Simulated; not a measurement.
Method: DFT PBE, scalar-relativistic, plane waves, PAW. Several structures of Ga2PtS4 were relaxed, and the powder pattern of one of them was computed from 10° to 70° in 2θ (λ = 1.5406 Å; lines under 1 % are left out).

Cu Kα1 powder pattern (kinematic, no thermal factors).
```tsv
2θ (°)	relative intensity
17.50	100
22.79	57
26.74	5
28.88	14
31.35	37
32.45	10
35.42	1
36.41	2
37.10	25
42.28	10
43.99	12
45.75	40
46.56	12
48.57	4
49.56	1
50.10	9
52.44	9
54.29	8
54.50	2
55.09	4
57.20	14
59.63	5
60.39	8
60.97	11
64.69	4
65.42	3
67.33	6
67.96	3
```

Question: Which structure gives it?
A.

```
Ga Pt S
1.0
    -3.89831    3.89831    3.33111
     3.89831   -3.89831    3.33111
     3.89831    3.89831   -3.33111
Ga Pt S
2 1 4
Direct
  0.75000 0.25000 0.50000
  0.25000 0.75000 0.50000
  0.00000 0.00000 0.00000
  0.00000 0.29829 0.29829
  0.00000 0.70171 0.70171
  0.29829 0.00000 0.29829
  0.70171 0.00000 0.70171
```

B.

```
Ga Pt S
1.0
     3.68331   -5.06180    0.00000
     3.68331    5.06180    0.00000
     0.00000    0.00000    3.65730
Ga Pt S
2 1 4
Cartesian
  1.8417 -2.5309 1.8286
  1.8417 2.5309 1.8286
  0.0000 0.0000 0.0000
  3.6833 2.6497 0.0000
  3.6833 -2.6497 0.0000
  1.6139 0.0000 1.8286
  5.7528 0.0000 1.8286
```

C.

```
Ga Pt S
1.0
     5.12843    0.00000    0.00000
     0.00000    5.12843    0.00000
     0.00000    0.00000    5.79158
Ga Pt S
2 1 4
Direct
  0.00000 0.50000 0.50000
  0.50000 0.00000 0.50000
  0.00000 0.00000 0.00000
  0.25880 0.25880 0.25109
  0.25880 0.74120 0.74891
  0.74120 0.74120 0.25109
  0.74120 0.25880 0.74891
```

D.

```
Ga Pt S
1.0
     3.60713    0.00000    0.00000
    -1.80357    3.12387    0.00000
     0.00000    0.00000   15.52427
Ga Pt S
2 1 4
Direct
  0.00000 0.00000 0.57943
  0.00000 0.00000 0.42057
  0.00000 0.00000 0.00000
  0.66667 0.33333 0.92201
  0.33333 0.66667 0.07799
  0.33333 0.66667 0.64987
  0.66667 0.33333 0.35013
```

Answer: A. Its strongest line, at 2θ = 17.50°, has d = λ/(2 sin θ) = 5.065 Å and is the (1 0 1) reflection of the conventional I4/mmm cell with a = 7.797 Å, c = 6.662 Å. The others have their strongest lines at 14.9° (B); 29.0° (C); 11.4° (D).

The cells needn't be stable.
